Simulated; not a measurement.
## Structure search for TbRuF3

Method: DFT PBE, scalar-relativistic, plane waves, PAW, and for the lanthanide a 4f-in-core norm-conserving potential. All cells share a 690 eV cutoff and Γ-centred k meshes spaced at most about 0.3 Å⁻¹ (about 0.25 or finer for metals, 2π included). Spin is collinear in cells that carry moments; the others ran without spin or lost their moments.

The zero of energy is the elements' standard structures at the same level (F₂ as a molecule); no fitted shifts are applied.

These are static total energies at zero pressure. Larger cells and other orderings weren't all tried, so the list isn't exhaustive. The magnetic state reached may not be the lowest.

Invented guesses were relaxed alike, and ends that match in structure, energy and magnetic state were merged. ΔE counts from the first row. Coordination counts F atoms around Ru and Tb (those within 1.25 times the shortest such distance or 1.15 times the sum of covalent radii, 1.27 where that leaves under three; a plus sign parts nearer from farther groups; the shortest distance is added where it exceeds 1.18 times the sum of covalent radii). The ends were matched against large subsets of the Crystallography Open Database and the Materials Project, so a missing match doesn't prove that a structure is unreported.

```json
{"#": "1", "reached from": "TaSnO3 type (Pm-3m)", "type and space group": "cubic perovskite, Pm-3m (No. 221)", "atoms": "5", "Å³/atom": "17.8", "coordination": "Tb 6, Ru 12 from 3.2 Å", "ΔE (meV/atom)": "0", "gap on mesh (eV)": "0.00", "moments": "parallel, 2.6 μB", "in databases": "no match"}
{"#": "2", "reached from": "random cell", "type and space group": "P4/mmm (No. 123)", "atoms": "5", "Å³/atom": "16.8", "coordination": "Tb 4+8, Ru 4", "ΔE (meV/atom)": "297", "gap on mesh (eV)": "0.00", "moments": "none", "in databases": "no match"}
{"#": "3", "reached from": "KPdF3 type (Pm-3m)", "type and space group": "cubic perovskite, Pm-3m (No. 221)", "atoms": "5", "Å³/atom": "15.6", "coordination": "Tb 12 from 3.0 Å, Ru 6", "ΔE (meV/atom)": "749", "gap on mesh (eV)": "0.00", "moments": "opposed, 0.5 μB", "in databases": "no match"}
```

The lowest: Space group Pm-3m (No. 221), cubic, a = 4.465 Å. Tb has 6 F at 2.23 Å; Ru is surrounded by 12 F at 3.16 Å (long against the sum of covalent radii); F is surrounded by 2 Tb at 2.23 Å, 4 Ru at 3.16 Å and 8 F at 3.16 Å. Its energy over the elements is −1.90 eV/atom. It lies below the elements, which doesn't yet make it stable against other compounds or structures. An observed structure of this formula, if there is one, may be missing.

```cif
data_structure
_symmetry_space_group_name_H-M 'Pm-3m'
_symmetry_Int_Tables_number 221
_cell_length_a 4.4646
_cell_length_b 4.4646
_cell_length_c 4.4646
_cell_angle_alpha 90.000
_cell_angle_beta 90.000
_cell_angle_gamma 90.000
_cell_volume 88.99
loop_
_atom_site_label
_atom_site_type_symbol
_atom_site_symmetry_multiplicity
_atom_site_Wyckoff_symbol
_atom_site_fract_x
_atom_site_fract_y
_atom_site_fract_z
_atom_site_occupancy
Tb1 Tb 1 b 0.50000 0.50000 0.50000 1
Ru1 Ru 1 a 0.00000 0.00000 0.00000 1
F1 F 3 c 0.00000 0.50000 0.50000 1
```

The second: Space group P4/mmm (No. 123), tetragonal, a = 4.006 Å, c = 5.228 Å. Tb has 2 Ru at 2.61 Å, 4 F at 2.83 Å and 8 F at 3.29 Å; Ru is surrounded by 4 F at 2.00 Å and 2 Tb at 2.61 Å; around F on a site of symmetry mmm lie 2 Ru at 2.00 Å, 4 F at 2.83 Å, 4 F at 3.29 Å and 4 Tb at 3.29 Å; around F on a site of symmetry 4/mmm lie 4 Tb at 2.83 Å and 8 F at 3.29 Å. Counting F atoms around Ru and Tb, the first has Tb 6, Ru 12 from 3.2 Å and the second has Tb 4+8, Ru 4. Cells relaxed within their symmetry can be saddle points.

```yaml
crystal:
  lattice:
    - [4.00628, 0.00000, 0.00000]
    - [0.00000, 4.00628, 0.00000]
    - [0.00000, 0.00000, 5.22793]
  atoms:
    - { symbol: Tb, position: [0.50000, 0.50000, 0.00000] }
    - { symbol: Ru, position: [0.50000, 0.50000, 0.50000] }
    - { symbol: F, position: [0.00000, 0.50000, 0.50000] }
    - { symbol: F, position: [0.50000, 0.00000, 0.50000] }
    - { symbol: F, position: [0.00000, 0.00000, 0.00000] }
```

Some structure types and database cells were kept out of the candidates from the start, so a known form may be missing.

The lanthanide is trivalent by construction, without f bands, f moments or other valences. The reference runs of the other elements, and any phases without the lanthanide, used 420 eV, which shifts energies against them by under 10 meV/atom. The lanthanide's reference is the lowest of its hcp, dhcp and fcc cells.
